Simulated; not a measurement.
## Structure search: one Co2Si candidate

The calculation used DFT PBE, scalar-relativistic, plane waves, PAW. Cutoff 420 eV, Gaussian smearing, Γ-centred meshes. Cell and atoms relax first on a coarse mesh, the cell is then made exact in the group found at 0.06 to 0.08 Å, and last on a converged mesh; the steps can't lower the symmetry of their start. Collinear spin, starting moments Co 3.0 (×4) μB.

The guess for Co2Si was proposed by analogy with related compounds (P4/nmm, No. 129). Its size is a guess.

```
Co Si
1.0
     3.50000    0.00000    0.00000
     0.00000    3.50000    0.00000
     0.00000    0.00000    5.63000
Co Si
4 2
Direct
  0.00000 0.50000 0.33000
  0.50000 0.00000 0.67000
  0.50000 0.50000 0.00000
  0.00000 0.00000 0.00000
  0.00000 0.50000 0.73500
  0.50000 0.00000 0.26500
```

The zero of energy is the elements' standard structures at the same level; no fitted shifts are applied.

Question: Where does the relaxation end?

Answer: The symmetry stays P4/nmm (No. 129). The end has the Cu2Sb type. The volume per atom shrinks by 0.5 %, from 11.5 to 11.4 Å³. The shortest distance goes from 2.28 Å (Co–Si) to 2.25 Å (Co–Si). Conventional cell: a = 3.455 Å, c = 5.749 Å. Co on a site of symmetry 4mm is surrounded by 1 Si at 2.25 Å, 4 Si at 2.48 Å and 4 Co at 2.63 Å; around Co on a site of symmetry -4m2 lie 4 Si at 2.30 Å, 4 Co at 2.44 Å and 4 Co at 2.63 Å; Si has 5 Co at 2.25–2.30 Å and 4 Co at 2.48 Å.

```cif
data_structure
_symmetry_space_group_name_H-M 'P 1'
_symmetry_Int_Tables_number 1
_cell_length_a 3.4548
_cell_length_b 3.4548
_cell_length_c 5.7492
_cell_angle_alpha 90.000
_cell_angle_beta 90.000
_cell_angle_gamma 90.000
_cell_volume 68.62
loop_
_atom_site_label
_atom_site_type_symbol
_atom_site_fract_x
_atom_site_fract_y
_atom_site_fract_z
_atom_site_occupancy
Co1 Co 0.00000 0.50000 0.34382 1
Co2 Co 0.50000 0.00000 0.65618 1
Co3 Co 0.50000 0.50000 0.00000 1
Co4 Co 0.00000 0.00000 0.00000 1
Si1 Si 0.00000 0.50000 0.73517 1
Si2 Si 0.50000 0.00000 0.26483 1
```

Question: Give its energy and gap.

Answer: The energy over the elements is −0.30 eV/atom, the gap on the 10×10×6 mesh of the 6-atom cell is 0 eV (a metal) and the net moment per atom is 0.55 μB. The moment by site is Co 0.9 (×2), 0.8 (×2) μB.

The last run used collinear spin and Gaussian smearing of 0.10 eV. Another magnetic order may lie lower. Symmetry constrained the relaxation, so the result can be a saddle point. Another cell of the same search, in Pnma, lies 146 meV/atom lower, so this cell isn't the stable form at this level. Site moments count only spheres around the atoms; the net moment includes the space between them.

Run times: 3 of the runs behind this (PBE cell relaxation; inputs of 6 to 12 atoms) took 39 s to 3.9 min of wall time each, on 1 to 4 threads of Arm Neoverse V2. Launch command of the longest: `dft run input.yaml --threads 4 --pin off --max-ram 10240MiB --backend cpu --events-out ev --progress --plain --runs-dir out`. The hosts were shared, so the times are rough. The program was a development build.
